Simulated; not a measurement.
An input:

```yaml
crystal:
  lattice:
    - [-1.6879467563, 1.6879467563, 1.6879467563]
    - [1.6879467563, -1.6879467563, 1.6879467563]
    - [1.6879467563, 1.6879467563, -1.6879467563]
  atoms:
    - { symbol: Li, position: [0.0, 0.0, 0.0] }
hamiltonian:
  xc: blyp
  pseudopotentials:
    kind: paw
    paw:
      Li: "pseudopotentials/Li.paw"
basis:
  ecutwfc: 420
  fft_grid_basis: typed
kpoints:
  mp_grid: { grid: [21, 21, 21], shift: [0, 0, 0] }
magnetization:
  spin_polarized: false
scf:
  occupations: { method: fermi_dirac, width: 0.1 }
output:
  stress: true
```

Output

```
Engine: dft, x86_64-unknown-linux-gnu
Pseudopotentials: kind: paw
Pseudopotential: Li, paw, valence charge 3, recommended cutoff 420 eV (normal) 
Functional definition: BLYP
  parameter beta = 0.0042
  parameter a = 0.04918
  parameter b = 0.132
  parameter c = 0.2533
  parameter d = 0.349
  exchange = b88_x(beta = beta)
  correlation = lyp_c(a = a, b = b, c = c, d = d)
Crystal: 1 atoms, lattice volume = 19.237 Å³
Basis set: ecut = 420 eV, 369 PW (Γ), exchange–correlation on 40×40×40 points (8 copies of the dense FFT grid, shifted against one another)
Bands: 6, of which v1, the nominal top of the filled ones, is band 2 counted from 1 (1 counted from 0)
Symmetry: 48 space group operations
Space group: Im-3m (ITA 229), of the structure as read, at distance tolerance 2.7e-5 Å
k-points: 286 of 9261
Non-local potential: Li, projectors of the file, l = 0: 3, l = 1: 2, l = 2: 1
PAW form: soft (Blöchl's): semilocal exchange-correlation on the pseudo side does not see the compensation charge
PAW one-centre angular grid: Li, 110 points (default); XC on 96 Gauss nodes
Initial density: superposition of atomic densities (neutral atoms: chi_scale 0, normalization atom), corrected by the library's trained network
Initial wavefunctions: pseudopotential atomic-orbital guess
Functional: x = b88, c = lyp
SCF iter   1: F=—  HF=-204.943994 eV  |F-HF|=—  |Δ(HF+E_count)|=         —  Δρ=6.90e-4  dr2=9.34e-5  ethr=1.77e-3  ⟨swp⟩=4.1  Hψ=13648  notcnv=0
SCF iter   2: F=—  HF=-204.944030 eV  |F-HF|=—  |Δ(HF+E_count)|=   3.60e-5  Δρ=3.38e-4  dr2=2.16e-5  ethr=3.11e-6  ⟨swp⟩=2.1  Hψ=4366  notcnv=0
SCF iter   3: F=—  HF=-204.944067 eV  |F-HF|=—  |Δ(HF+E_count)|=   3.68e-5  Δρ=5.41e-5  dr2=2.22e-7  ethr=7.20e-7  ⟨swp⟩=2.0  Hψ=2155  notcnv=0
iter 4 did not close the SCF: its close was put off for the readings that it lacked (scf_convergence_deferred on its scf_iter line)
SCF iter   4: F=-204.944068 eV  HF=-204.944068 eV  |F-HF|=2.13e-8  |Δ(HF+E_count)|=   1.69e-6  Δρ=4.06e-6  dr2=1.74e-9  ethr=7.40e-9  ⟨swp⟩=2.7  Hψ=2194  notcnv=0
iter 5 did not close the SCF: its close was put off for the readings that it lacked (scf_convergence_deferred on its scf_iter line)
SCF iter   5: F=-204.944068 eV  HF=-204.944068 eV  |F-HF|=7.76e-10  |Δ(HF+E_count)|=   2.63e-8  Δρ=9.34e-7  dr2=1.26e-10  ethr=5.81e-11  ⟨swp⟩=2.0  Hψ=2194  notcnv=0
SCF iter   6: F=-204.944068 eV  HF=-204.944068 eV  |F-HF|=1.34e-12  |Δ(HF+E_count)|=   1.02e-9  Δρ=4.05e-8  dr2=2.76e-13  ethr=4.19e-12  ⟨swp⟩=1.0  Hψ=4507  notcnv=0
SCF 1 converged in 6 iterations: F = -204.944068 eV  dr2 = 2.76e-13
SCF converged after 6 iterations
Free energy (F): -204.944068 eV
Harris-Foulkes:  -204.944068 eV  (|F-HF|=1.34e-12)
Internal energy: -204.928066 eV  (E = F + TS)
E sigma→0 (E₀):  -204.936067 eV
Entropy (-TS):   -0.016003 eV (-16.003 meV/atom)
Fermi energy:    1.619646 eV
--- Per-component energies (eV) ---
  E_band       = -90.798284
  E_kinetic    = 21.442553
  E_local      = -130.687323  (includes V_loc(G=0)·N_el)
  E_nonlocal   = -33.219484
  E_hartree    = 38.803658
  E_xc         = -9.758841
  E_vxc        = -12.658628  (∫ρ·V_xc dr)
  E_paw        = -21.655585  (= ΣΔE_a)
  E_vpaw       = -13.282746  (= ΣTr[D̂ρ^β])
  E_aug_tail   = 0.000026  (compensation charges beyond the density's cutoff)
  E_ewald      = -69.853069
  E_smearing   = -0.016003  (= −TS)
  E_closure    = 0.000000  (closes the sum)
  Σ components = -204.944068   (vs F -204.944068, Δ=0.00e0)
--- Stress (GPa, compression-positive) ---
        0.617916      -0.000000      -0.000000
       -0.000000       0.617916      -0.000000
       -0.000000      -0.000000       0.617916
  P = ⅓ Tr σ = 0.6179 GPa (6.179 kbar)
```

Cost: a run of the BLYP equation of state behind this needed 0.4 s on 4 threads (processor not recorded). The program was a development build.
